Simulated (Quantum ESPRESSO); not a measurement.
Set up this calculation in Quantum ESPRESSO 7.5, as the native input.

```
Task                             : single point
Functional                       : PBE
Potentials or basis              : GBRV 1.5 PBE
Cutoff                           : 612 eV
Density cutoff                   : 4898 eV
k mesh                           : 4 × 4 × 2
Occupations                      : gaussian, width 0.05 eV
Spin                             : collinear spin, antiferromagnetic start
Starting moments                 : [2.0, -2.0, 0.0, 0.0] μB
Hubbard terms                    : Ti d U = 6 eV
Hubbard projectors               : ortho-atomic
Double                           : 0
Start of the occupations         : random6
Moments locked                   : none
Magnetic state asked for         : afm
Symmetry                         : off
Formal shell electrons           : 1 d2, 2 d2
Iterations with occupations held : 5
Nosym                            : yes
SCF threshold                    : 1e-06 Ry
Most SCF iterations              : 100
Mixing ndim                      : 20
Mixing beta                      : 0.7
```

Crystal: TiO.

```
Ti O
1.0
     3.48870    0.00000    0.00000
    -1.74435    3.02130    0.00000
     0.00000    0.00000    5.71369
Ti O
2 2
Direct
  0.66667 0.33333 0.00000
  0.33333 0.66667 0.50000
  0.66667 0.33333 0.62520
  0.33333 0.66667 0.12520
```

The cell comes from a database or a generator and needn't be the stable form of this composition.

These files were run (other wordings do the same):

pw.in

```
&CONTROL
  calculation = 'scf'
  prefix = 'pwscf'
  outdir = './tmp'
  pseudo_dir = './pseudo'
  tprnfor = .true.
  disk_io = 'nowf'
/
&SYSTEM
  ibrav = 0
  nat = 4
  ntyp = 3
  ecutwfc = 45
  ecutrho = 360
  nbnd = 29
  occupations = 'smearing'
  smearing = 'gaussian'
  degauss = 0.00367493
  nspin = 2
  starting_magnetization(1) = 0.1667
  starting_magnetization(2) = -0.1667
  starting_magnetization(3) = 0
  nosym = .true.
/
&ELECTRONS
  conv_thr = 1d-06
  electron_maxstep = 100
  mixing_beta = 0.7
  mixing_ndim = 20
  startingpot = 'file'
  mixing_fixed_ns = 5
/
ATOMIC_SPECIES
Ti1   47.8670 ti_pbe_v1.4.uspp.F.UPF
Ti2   47.8670 ti_pbe_v1.4.uspp.F.UPF
O     15.9990 o_pbe_v1.2.uspp.F.UPF
CELL_PARAMETERS angstrom
   3.4887019800    0.0000000000    0.0000000000
  -1.7443509900    3.0213045400    0.0000000000
   0.0000000000    0.0000000000    5.7136883500
ATOMIC_POSITIONS crystal
Ti1    0.6666666667    0.3333333333    0.0000000000
Ti2    0.3333333333    0.6666666667    0.5000000000
O      0.6666666667    0.3333333333    0.6252000000
O      0.3333333333    0.6666666667    0.1252000000
K_POINTS automatic
4 4 2 0 0 0
HUBBARD {ortho-atomic}
U Ti1-3d 6.0
U Ti2-3d 6.0
```

start.in

```
&CONTROL
  calculation = 'scf'
  prefix = 'pwscf'
  outdir = './tmp'
  pseudo_dir = './pseudo'
  disk_io = 'nowf'
/
&SYSTEM
  ibrav = 0
  nat = 4
  ntyp = 3
  ecutwfc = 45
  ecutrho = 360
  nbnd = 29
  occupations = 'smearing'
  smearing = 'gaussian'
  degauss = 0.00367493
  nspin = 2
  starting_magnetization(1) = 0.1667
  starting_magnetization(2) = -0.1667
  starting_magnetization(3) = 0
  nosym = .true.
/
&ELECTRONS
  conv_thr = 1d-06
  electron_maxstep = 1
  mixing_beta = 0.7
  mixing_ndim = 20
  scf_must_converge = .false.
/
ATOMIC_SPECIES
Ti1   47.8670 ti_pbe_v1.4.uspp.F.UPF
Ti2   47.8670 ti_pbe_v1.4.uspp.F.UPF
O     15.9990 o_pbe_v1.2.uspp.F.UPF
CELL_PARAMETERS angstrom
   3.4887019800    0.0000000000    0.0000000000
  -1.7443509900    3.0213045400    0.0000000000
   0.0000000000    0.0000000000    5.7136883500
ATOMIC_POSITIONS crystal
Ti1    0.6666666667    0.3333333333    0.0000000000
Ti2    0.3333333333    0.6666666667    0.5000000000
O      0.6666666667    0.3333333333    0.6252000000
O      0.3333333333    0.6666666667    0.1252000000
K_POINTS automatic
4 4 2 0 0 0
HUBBARD {ortho-atomic}
U Ti1-3d 6.0
U Ti2-3d 6.0
```

occup.txt

```
 0.0979  0.0293  0.0501  0.2812  0.0768
 0.0293  0.1582  0.3525  0.0371 -0.0815
 0.0501  0.3525  0.7882  0.0373 -0.1969
 0.2812  0.0371  0.0373  0.8223  0.2536
 0.0768 -0.0815 -0.1969  0.2536  0.1334
 0.0000  0.0000  0.0000  0.0000  0.0000
 0.0000  0.0000  0.0000  0.0000  0.0000
 0.0000  0.0000  0.0000  0.0000  0.0000
 0.0000  0.0000  0.0000  0.0000  0.0000
 0.0000  0.0000  0.0000  0.0000  0.0000
 0.0000  0.0000  0.0000  0.0000  0.0000
 0.0000  0.0000  0.0000  0.0000  0.0000
 0.0000  0.0000  0.0000  0.0000  0.0000
 0.0000  0.0000  0.0000  0.0000  0.0000
 0.0000  0.0000  0.0000  0.0000  0.0000
 0.4425 -0.1726  0.1025 -0.1338  0.4342
-0.1726  0.7566 -0.3441  0.0616  0.1794
 0.1025 -0.3441  0.1579 -0.0352 -0.0532
-0.1338  0.0616 -0.0352  0.0406 -0.1266
 0.4342  0.1794 -0.0532 -0.1266  0.6023
 0.0000  0.0000  0.0000  0.0000  0.0000
 0.0000  0.0000  0.0000  0.0000  0.0000
 0.0000  0.0000  0.0000  0.0000  0.0000
 0.0000  0.0000  0.0000  0.0000  0.0000
 0.0000  0.0000  0.0000  0.0000  0.0000
 0.0000  0.0000  0.0000  0.0000  0.0000
 0.0000  0.0000  0.0000  0.0000  0.0000
 0.0000  0.0000  0.0000  0.0000  0.0000
 0.0000  0.0000  0.0000  0.0000  0.0000
 0.0000  0.0000  0.0000  0.0000  0.0000
 0.0000  0.0000  0.0000  0.0000  0.0000
 0.0000  0.0000  0.0000  0.0000  0.0000
 0.0000  0.0000  0.0000  0.0000  0.0000
 0.0000  0.0000  0.0000  0.0000  0.0000
 0.0000  0.0000  0.0000  0.0000  0.0000
 0.0000  0.0000  0.0000  0.0000  0.0000
 0.0000  0.0000  0.0000  0.0000  0.0000
 0.0000  0.0000  0.0000  0.0000  0.0000
 0.0000  0.0000  0.0000  0.0000  0.0000
 0.0000  0.0000  0.0000  0.0000  0.0000
```

Potentials or basis: GBRV 1.5 PBE.

Command:

```sh
$ OMP_NUM_THREADS=1 mpirun -n 2 pw.x -nk 2 -in start.in > start.out
$ cp occup.txt tmp/pwscf.save/occup.txt
$ OMP_NUM_THREADS=1 mpirun -n 2 pw.x -nk 2 -in pw.in > pw.out
```

It gave:

| Item | Value |
| --- | --- |
| Largest force | 0.312 eV/Å |
| Band gap on the k mesh | 0.25 eV, indirect (least direct gap 0.52 eV) |
| Net moment | 0.00 μB per cell |
| Absolute moment | 3.78 μB per cell |
| Site moments | Ti +1.16, -1.16; O +0.05, -0.05 μB |
| Valence electrons inside the program's atomic spheres | Ti 9.06; O 5.82 |

Caveat: the k mesh is coarse (spacing up to 0.55 Å⁻¹), so the values aren't converged.

Run time: 2.1 min on 2 MPI ranks on Arm Neoverse V2, on a shared host, peak memory 0.4 GiB a rank.
